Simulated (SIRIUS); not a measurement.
# Ta2Rh (P4/mmm) in SIRIUS: a series of runs

The runs below take Ta2Rh through single point, with revPBE, BLYP.

Program: SIRIUS 7.10.0. These are calculated values, not measurements. Logs are shortened: lines on timing, memory, paths and dates and some standing lists are left out, and cuts for length are marked. The log counts tension as positive stress, the text compression.

### Step 1. The structure

It takes space group P4/mmm (No. 123, tetragonal). The conventional cell has a = 4.033 Å, b = 4.033 Å, c = 2.657 Å, α = 90.00°, β = 90.00°, γ = 90.00°. Around Ta (site symmetry mmm) lie 4 Rh at 2.41 Å and 2 Ta at 2.66 Å. Rh (site symmetry 4/mmm) has 8 Ta at 2.41 Å and 2 Rh at 2.66 Å as nearest neighbours.

The cell was built by a generator and needn't be a form met in nature.

### Step 2. Single point, revPBE

sirius.json reads:

```json
{
  "control": {
    "processing_unit": "cpu",
    "verbosity": 2,
    "num_bands_to_print": 31,
    "print_forces": true,
    "print_stress": true
  },
  "parameters": {
    "electronic_structure_method": "pseudopotential",
    "xc_functionals": ["XC_GGA_X_PBE_R", "XC_GGA_C_PBE"],
    "gk_cutoff": 9.4,
    "pw_cutoff": 18.8,
    "ngridk": [4, 4, 5],
    "shiftk": [0, 0, 0],
    "smearing": "fermi_dirac",
    "smearing_width": 0.0018374661,
    "num_bands": 31,
    "num_mag_dims": 0,
    "num_dft_iter": 100,
    "energy_tol": 1e-08,
    "density_tol": 1e-06
  },
  "iterative_solver": {
    "type": "davidson",
    "min_tolerance": 1e-09,
    "tolerance_scale": [0.1, 0.25]
  },
  "mixer": {
    "type": "anderson",
    "beta": 0.7,
    "max_history": 8
  },
  "settings": {
    "tol_ne": 1e-10,
    "pseudo_grid_cutoff": 6.5
  },
  "unit_cell": {
    "lattice_vectors": [
      [1.0, 0.0, 0.0],
      [0.0, 1.0, 0.0],
      [0.0, 0.0, 0.658756278496]
    ],
    "lattice_vectors_scale": 7.6218868593,
    "atom_coordinate_units": "lattice",
    "atom_types": ["Ta", "Rh"],
    "atom_files": {
      "Ta": "Ta.json",
      "Rh": "Rh.json"
    },
    "atoms": {
      "Ta": [
        [0.0, 0.5, 0.5],
        [0.5, 0.0, 0.5]
      ],
      "Rh": [
        [0.0, 0.0, 0.0]
      ]
    }
  }
}
```

Potentials or basis: PseudoDojo 0.4.1 PBE standard (scalar relativistic).

The run is started by

```bash
$ upf_to_json Ta.upf
$ upf_to_json Rh.upf
$ OMP_NUM_THREADS=1 sirius.scf --input=sirius.json --output=out.json --task=0
```

Output:

```text
[info] SIRIUS version : 7.10.0
[info] number of MPI ranks           : 1
[info] MPI grid                      : 1 1
[info] maximum number of OMP threads : 1
[fft] FFT context for density and potential
[fft] =====================================
[fft]   comm size                             : 1
[fft]   plane wave cutoff                     : 18.8
[fft]   grid size                             : 48 48 36   total : 82944
[fft]   grid limits                           : -23 24   -23 24   -17 18
[fft]   number of G-vectors within the cutoff : 16348
[fft]   local number of G-vectors             : 16348
[fft]   number of G-shells                    : 2390
[fft] FFT context for coarse grid
[fft] =====================================
[fft]   comm size                             : 1
[fft]   plane wave cutoff                     : 18.8
[fft]   grid size                             : 48 48 36   total : 82944
[fft]   grid limits                           : -23 24   -23 24   -17 18
[fft]   number of G-vectors within the cutoff : 16348
[fft]   local number of G-vectors             : 16348
[fft]   number of G-shells                    : 2390
[unit cell] lattice vectors
[unit cell]   a1 :       7.6218868593      0.0000000000      0.0000000000
[unit cell]   a2 :       0.0000000000      7.6218868593      0.0000000000
[unit cell]   a3 :       0.0000000000      0.0000000000      5.0209658226
[unit cell] reciprocal lattice vectors
[unit cell]   b1 :       0.8243608733      0.0000000000      0.0000000000
[unit cell]   b2 :       0.0000000000      0.8243608733      0.0000000000
[unit cell]   b3 :       0.0000000000      0.0000000000      1.2513897782
[unit cell] unit cell volume :       291.68376735 [a.u.^3]
[unit cell] 1/sqrt(omega)    :         0.05855229
[unit cell] MT volume        :         0.00000000 ( 0.00%)
[unit cell] IT volume        :       291.68376735 (100.00%)
[unit cell] number of atom types : 2
[unit cell] type id : 0 symbol : Ta mt_radius :  14.490000 num_atoms : 2
[unit cell] type id : 1 symbol : Rh mt_radius :  15.670000 num_atoms : 1
[unit cell] total number of atoms : 3
[unit cell] number of symmetry classes : 2
[unit cell] number of PAW atoms : 0
[unit cell] atom id  type id  class id             position                      vector_field
[unit cell] ------------------------------------------------------------------------------------------
[unit cell]      0        0        0      0.00000   0.50000   0.50000      0.00000   0.00000   0.00000
[unit cell]      1        0        0      0.50000   0.00000   0.50000      0.00000   0.00000   0.00000
[unit cell]      2        1        1      0.00000   0.00000   0.00000      0.00000   0.00000   0.00000
[unit cell] atom id         position (Cartesian, a.u.)
[unit cell] ---------------------------------------------
[unit cell]      0       0.000000    3.810943    2.510483
[unit cell]      1       3.810943    0.000000    2.510483
[unit cell]      2       0.000000    0.000000    0.000000
[unit cell] class id : 0 atom id : 0 1
[unit cell] class id : 1 atom id : 2
[unit cell] minimum bond length:     4.563531
[unit cell] total number of pseudo wave-functions: 30
[sym] space group number   : 123
[sym] international symbol : P4/mmm
[sym] Hall symbol          : -P 4 2
[sym] space group transformation matrix :
[sym]   1.0000  0.0000  0.0000
[... 286 lines left out ...]
[find] bands are converged : true
[find] iterative solver converged : false
[find] +------------------------------+
[find] | SCF iteration  11 out of 100|
[find] +------------------------------+
[diagonalize] iterative solver tolerance (occupied, empty): 1.24847e-09 1.24847e-09
[diagonalize] average number of iterations: 3.55556
[diagonalize] Lowest band energies
[diagonalize] ik:    0   -2.070275   -1.613198   -1.609513   -0.898516   -0.898516   -0.887559   -0.399594   -0.399594   -0.372022   -0.372022   -0.360000   -0.356029    0.525600    0.565867    0.611072    0.611340    0.693028    0.693028    0.729720    0.861199    0.880554    0.922551    0.982294    0.982294    1.042881    1.042881    1.098534    1.124589    1.135023    1.135023    1.303615
[diagonalize] ik:    1   -2.070238   -1.612770   -1.610157   -0.898487   -0.897035   -0.887508   -0.399157   -0.396165   -0.377430   -0.376090   -0.359788   -0.356903    0.551617    0.584827    0.627408    0.629822    0.694616    0.718494    0.749633    0.818910    0.874556    0.876663    0.919601    0.968724    1.017657    1.036364    1.036827    1.053372    1.133014    1.175196    1.286973
[diagonalize] ik:    2   -2.070202   -1.611793   -1.611349   -0.898457   -0.895542   -0.887458   -0.398161   -0.389901   -0.383349   -0.382990   -0.359355   -0.357995    0.577845    0.602833    0.654818    0.676203    0.696240    0.750354    0.753445    0.782584    0.828388    0.860520    0.874247    0.931392    0.963175    0.978306    1.029839    1.032669    1.131372    1.243285    1.255651
[diagonalize] ik:    3   -2.070202   -1.612489   -1.610649   -0.897026   -0.896992   -0.887458   -0.405645   -0.388929   -0.388174   -0.370664   -0.359661   -0.357682    0.574012    0.609016    0.638786    0.646844    0.718492    0.721670    0.763121    0.807498    0.831871    0.838373    0.880948    0.984558    0.998343    1.001760    1.024150    1.065490    1.090264    1.161400    1.184821
[diagonalize] ik:    4   -2.070165   -1.611785   -1.611564   -0.896982   -0.895517   -0.887407   -0.408504   -0.395819   -0.383079   -0.370555   -0.359336   -0.358657    0.598524    0.632757    0.663980    0.683181    0.721661    0.742647    0.755197    0.776242    0.799700    0.841494    0.853630    0.940779    0.965803    0.966205    0.986019    1.076137    1.076701    1.165871    1.170517
[diagonalize] ...
[diagonalize] ik:   13   -2.068462   -1.608853   -1.605894   -0.903917   -0.895252   -0.894925   -0.413506   -0.408140   -0.396452   -0.394629   -0.371515   -0.371249    0.623816    0.667776    0.670440    0.690947    0.723567    0.739677    0.763787    0.778895    0.819234    0.844296    0.908298    0.911486    0.994964    1.030062    1.050346    1.086136    1.191873    1.230599    1.280710
[diagonalize] ik:   14   -2.068461   -1.607379   -1.607352   -0.904618   -0.895600   -0.894911   -0.411841   -0.407487   -0.391738   -0.387048   -0.377334   -0.376643    0.605135    0.631009    0.669786    0.671767    0.731459    0.753755    0.760898    0.804031    0.864633    0.888625    0.920381    0.938455    0.957774    0.964490    1.038204    1.107912    1.125174    1.297654    1.330463
[diagonalize] ik:   15   -2.068461   -1.608409   -1.606316   -0.904666   -0.895253   -0.895225   -0.411578   -0.407956   -0.399225   -0.385308   -0.381781   -0.365337    0.608203    0.629446    0.655560    0.669316    0.675034    0.781626    0.794668    0.831807    0.851001    0.879063    0.898404    0.954197    0.957472    0.997395    1.060398    1.122693    1.200781    1.235542    1.237184
[diagonalize] ik:   16   -2.068460   -1.607359   -1.607346   -0.905380   -0.895586   -0.895226   -0.409759   -0.407440   -0.397823   -0.388600   -0.378044   -0.365195    0.593632    0.613120    0.632134    0.638245    0.672470    0.806481    0.815208    0.869023    0.874968    0.909350    0.912407    0.946299    0.968916    1.025164    1.045640    1.102931    1.116598    1.237020    1.248264
[diagonalize] ik:   17   -2.068459   -1.607339   -1.607339   -0.906108   -0.895571   -0.895571   -0.407393   -0.407393   -0.400643   -0.393356   -0.372560   -0.360256    0.583635    0.583635    0.618815    0.631647    0.634752    0.832978    0.862244    0.862244    0.869900    0.944227    0.982814    0.982814    1.012447    1.026121    1.068702    1.068702    1.116321    1.163083    1.163083
[find] Charges and magnetic moments
[find] --------------------------------------------------------------------------------
[find] total charge          : 43.000000
[find] Energy
[find] --------------------------------------------------------------------------------
[find] valence_eval_sum               :      -6.89917398
[find] <rho|V^{XC}>                   :     -36.74894311
[find] <rho|E^{XC}>                   :     -49.09012646
[find] <mag|B^{XC}>                   :       0.00000000
[find] <rho|V^{H}>                    :      90.51601125
[find] one-electron contribution      :     -60.66624213 (Ha),    -121.33248425 (Ry)
[find] hartree contribution           :      45.25800563
[find] xc contribution                :     -49.09012646
[find] ewald contribution             :    -182.85980595
[find] PAW contribution               :       0.00000000
[find] smearing (-TS)                 :      -0.00103412
[find] SCF correction                 :       0.00000615
[find] Total energy                   :    -247.35816276 (Ha),    -494.71632552 (Ry)
[find] Free energy (E-TS)             :    -247.35919689 (Ha),    -494.71839377 (Ry)
[find] band gap (eV)                  :       0.00000000
[find] Efermi                         :       0.87886460
[find] iteration : 11, RMS : 1.122214359830e-07, energy difference : 7.783853561705e-09
[find] Hartree energy of density residual : 1.182540081467e-11
[find] bands are converged : false
[find] iterative solver converged : true
[find] converged after 12 SCF iterations!
[find] Charges and magnetic moments
[find] --------------------------------------------------------------------------------
[find] total charge          : 43.000000
[find] Energy
[find] --------------------------------------------------------------------------------
[find] valence_eval_sum               :      -6.89917398
[find] <rho|V^{XC}>                   :     -36.74894311
[find] <rho|E^{XC}>                   :     -49.09012646
[find] <mag|B^{XC}>                   :       0.00000000
[find] <rho|V^{H}>                    :      90.51601125
[find] one-electron contribution      :     -60.66624213 (Ha),    -121.33248425 (Ry)
[find] hartree contribution           :      45.25800563
[find] xc contribution                :     -49.09012646
[find] ewald contribution             :    -182.85980595
[find] PAW contribution               :       0.00000000
[find] smearing (-TS)                 :      -0.00103412
[find] SCF correction                 :       0.00000615
[find] Total energy                   :    -247.35816276 (Ha),    -494.71632552 (Ry)
[find] Free energy (E-TS)             :    -247.35919689 (Ha),    -494.71839377 (Ry)
[find] band gap (eV)                  :       0.00000000
[find] Efermi                         :       0.87886460
[ground_state] === stress tensor components [kbar] ===
[ground_state] === stress_kin ===
[ground_state] -50221.446799    0.000000    0.000000
[ground_state]     0.000000-50221.446799   -0.000000
[ground_state]     0.000000   -0.000000-50195.261902
[ground_state] === stress_har ===
[ground_state] -9027.928742    0.000000   -0.000000
[ground_state]     0.000000-9027.928742   -0.000000
[ground_state]    -0.000000   -0.000000-27594.139916
[ground_state] === stress_ewald ===
[ground_state] 70565.210822    0.000000    0.000000
[ground_state]     0.00000070565.210822   -0.000000
[ground_state]     0.000000   -0.00000043313.182322
[ground_state] === stress_vloc ===
[ground_state]  -509.974593    0.000000   -0.000000
[ground_state]     0.000000 -509.974593   -0.000000
[ground_state]    -0.000000   -0.00000045157.319599
[ground_state] === stress_xc ===
[ground_state] -11970.526601    0.000000   -0.000000
[ground_state]     0.000000-11970.526601    0.000000
[ground_state]    -0.000000    0.000000-11982.101491
[ground_state] === stress_core ===
[ground_state] 23709.378621    0.000000    0.000000
[ground_state]     0.00000023709.378621    0.000000
[ground_state]     0.000000    0.00000023713.961624
[ground_state] === stress_nonloc ===
[ground_state] -23578.371648    0.000000    0.000000
[ground_state]     0.000000-23578.371648    0.000000
[ground_state]     0.000000    0.000000-23618.344345
[ground_state] === stress_us_nl ===
[ground_state] -23578.371648    0.000000    0.000000
[ground_state]     0.000000-23578.371648    0.000000
[ground_state]     0.000000    0.000000-23618.344345
[ground_state] === stress_total ===
[ground_state] -1033.658940    0.000000    0.000000
[ground_state]     0.000000-1033.658940   -0.000000
[ground_state]     0.000000   -0.000000-1205.384110
[ground_state] ==== total Forces in Ha/bohr =====
[ground_state] atom:    0, force:       0.0000000      0.0000000      0.0000000
[ground_state] atom:    1, force:       0.0000000      0.0000000      0.0000000
[ground_state] atom:    2, force:       0.0000000      0.0000000      0.0000000
[ground_state] ==== ultrasoft contribution from Qij =====
[ground_state] atom:    0, force:       0.0000000      0.0000000      0.0000000
[ground_state] atom:    1, force:       0.0000000      0.0000000      0.0000000
[ground_state] atom:    2, force:       0.0000000      0.0000000      0.0000000
[ground_state] ==== non-local contribution from Beta-projector =====
[ground_state] atom:    0, force:       0.0000000      0.0000000      0.0000000
[ground_state] atom:    1, force:       0.0000000      0.0000000      0.0000000
[ground_state] atom:    2, force:       0.0000000      0.0000000      0.0000000
[ground_state] ==== contribution from local potential =====
[ground_state] atom:    0, force:       0.0000000      0.0000000      0.0000000
[ground_state] atom:    1, force:       0.0000000      0.0000000      0.0000000
[ground_state] atom:    2, force:       0.0000000      0.0000000      0.0000000
[ground_state] ==== contribution from core density =====
[ground_state] atom:    0, force:       0.0000000      0.0000000      0.0000000
[ground_state] atom:    1, force:       0.0000000      0.0000000      0.0000000
[ground_state] atom:    2, force:       0.0000000      0.0000000      0.0000000
[ground_state] ==== Ewald forces from ions =====
[ground_state] atom:    0, force:       0.0000000      0.0000000      0.0000000
[ground_state] atom:    1, force:       0.0000000      0.0000000      0.0000000
[ground_state] atom:    2, force:       0.0000000      0.0000000      0.0000000
[~DFT_ground_state] local op. applied: 15179
[~DFT_ground_state] evp. work count: 1994.56
[~DFT_ground_state] number of iterative solver steps: 662
```

Run time: 62 s. Hardware: 1 thread of Arm Neoverse V2, shared host; peak memory 0.37 GiB.

Results:

```yaml
Free_energy: -6730.9866 eV
Pressure: 109.1 GPa
Band_gap_on_the_k_mesh: none (metal or under the smearing width)
```

Caveat: the k mesh is coarse (spacing up to 0.47 Å⁻¹), so the values aren't converged; the pressure on the cell as given is tens of GPa; the potentials were made for another functional, which shifts forces and pressure.

### Step 3. Single point, BLYP

sirius.json, as its differences from that of step 2:

```diff
@@ -10,3 +10,3 @@
     "electronic_structure_method": "pseudopotential",
-    "xc_functionals": ["XC_GGA_X_PBE_R", "XC_GGA_C_PBE"],
+    "xc_functionals": ["XC_GGA_X_B88", "XC_GGA_C_LYP"],
     "gk_cutoff": 9.4,
@@ -39,7 +39,6 @@
     "lattice_vectors": [
-      [1.0, 0.0, 0.0],
-      [0.0, 1.0, 0.0],
-      [0.0, 0.0, 0.658756278496]
+      [7.621886859257, 0.0, 0.0],
+      [0.0, 7.621886859257, 0.0],
+      [0.0, 0.0, 5.020965822519]
     ],
-    "lattice_vectors_scale": 7.6218868593,
     "atom_coordinate_units": "lattice",
```

Potentials or basis: PseudoDojo 0.4.1 PBE standard (scalar relativistic).

The run is started by

```bash
$ upf_to_json Ta.upf
$ upf_to_json Rh.upf
$ OMP_NUM_THREADS=1 sirius.scf --input=sirius.json --output=out.json --task=0
```

It took 61 s on 1 thread of Arm Neoverse V2, shared host; peak memory 0.37 GiB.

It converged, with:

* Free energy: -6717.1390 eV
* Pressure: 117.1 GPa
* Band gap on the k mesh: none (metal or under the smearing width)

Stress tensor (GPa, compression positive):
```
110.58   0.00   0.00
  0.00 110.58   0.00
  0.00   0.00 130.02
```

Caveat: the k mesh is coarse (spacing up to 0.47 Å⁻¹), so the values aren't converged; the pressure on the cell as given is tens of GPa; the potentials were made for another functional, which shifts forces and pressure.
